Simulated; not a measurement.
**A Zn vacancy in wurtzite ZnO, 95 atoms, charge −2**

All numbers come from an electronic-structure code (PAW, plane waves, no spin–orbit coupling) at the single k point (¼, ¼, ¼) without its symmetry partners. The atoms were relaxed with PBEsol in a fixed cell; other functionals are single points on those atoms unless said otherwise. The valence top and gap of the host come from its small cell on a dense mesh, with the band extrema sought between the mesh points, lined up by the mean potential, PBEsol gap 0.70 eV, HSE06 gap 2.53 eV. The charge correction uses an assumed dielectric constant of 8.3.

Cell: a = 9.690 Å, b = 11.189 Å, c = 10.429 Å, α = 90.00°, β = 90.00°, γ = 90.00°.

Nearest atoms after relaxation, from the placed atom (for vacancies from the middle of the vacant sites): O at 2.14 Å, O at 2.14 Å, O at 2.17 Å, O at 2.24 Å, Zn at 3.15 Å, Zn at 3.15 Å, Zn at 3.15 Å, Zn at 3.16 Å.

Chemical potentials μ are those of reference phases of the elements at zero temperature by the same functional (the usual solids, diamond for C, grey Sn, and the molecules H2, N2, O2, F2, Cl2, Br2 and S8).

```
functional  E(defect) − E(host) − Σ nμ + q·E_VBM (eV)  monopole (eV)  alignment (eV)  formation energy at E_F = VBM (eV)  moment (μB)              wall time, shared host
    PBEsol                                       5.12           0.94            0.27                                6.33  0 (no spin)  5.6 s on NVIDIA GB200 (relaxation)
```

(1) Estimate the formation energy and moment that HSE06 gives on these atoms.

HSE06 one-electron levels near the gap (the ten most localised at most), from the host's valence top, not corrected for the charge's images:

```csv
level (eV),spin,filling,atoms sharing it,element of the atom with most weight
-0.28,both,2.00,17.6,O
-0.22,both,2.00,32.9,spread
-0.20,both,2.00,37.7,spread
0.00,both,2.00,6.8,O
0.09,both,2.00,7.6,O
0.23,both,2.00,6.8,O
```

All elements are taken at their own reference at once; growth conditions shift these energies, within the limits that competing phases set.

One k point and a cell of this size can leave errors of several tenths of an eV in such numbers.

Answers

(1) 8.92 eV at E_F = VBM (7.66 eV before the monopole term 0.94 eV and the alignment 0.32 eV), moment 0 (no spin).
